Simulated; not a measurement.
All numbers below come from DFT PBE, scalar-relativistic, plane waves, PAW. All cells share a 420 eV cutoff and Γ-centred k meshes spaced at most about 0.3 Å⁻¹ (2π included). No spin polarisation.

These are static total energies at zero pressure.

**Question.** Which of these relaxed structures of Al₂GaN₃ is the lowest in energy?
A.

```
CELL_PARAMETERS angstrom
3.14762 0.00000 0.00000
-1.57381 2.72592 0.00000
0.00000 0.00000 7.71144
ATOMIC_POSITIONS crystal
Al 0.00000 0.00000 0.00245
Al 0.66667 0.33333 0.33043
Ga 0.33333 0.66667 0.66707
N 0.33333 0.66667 0.92354
N 0.66667 0.33333 0.57646
N 0.00000 0.00000 0.25004
```

B.

```
CELL_PARAMETERS angstrom
5.46853 0.00000 0.00000
-2.73426 4.73588 0.00000
0.00000 0.00000 5.10316
ATOMIC_POSITIONS crystal
Al 0.66880 0.00000 0.99726
Al 0.33120 0.33120 0.99726
Al 0.00000 0.66880 0.99726
Al 0.00000 0.00000 0.49864
Ga 0.66667 0.33333 0.49852
Ga 0.33333 0.66667 0.49852
N 0.67553 0.00000 0.37155
N 0.32447 0.32447 0.37155
N 0.00000 0.67553 0.37155
N 0.00000 0.00000 0.87386
N 0.66667 0.33333 0.88702
N 0.33333 0.66667 0.88702
```

**Answer.** B. The other, A, lies 16 meV/atom higher. Forms: B P31m; A P3m1. Counting N atoms around Al and Ga (those within 1.25 times the shortest such distance or 1.15 times the sum of covalent radii): B has Al 4, Ga 4; A has Al 4, Ga 4. Both come from invented guesses. Shaken at random and relaxed again, A came back.

Cells without such a test can be saddle points. Some types were kept out of the candidates beforehand, so the set may lack a known form.
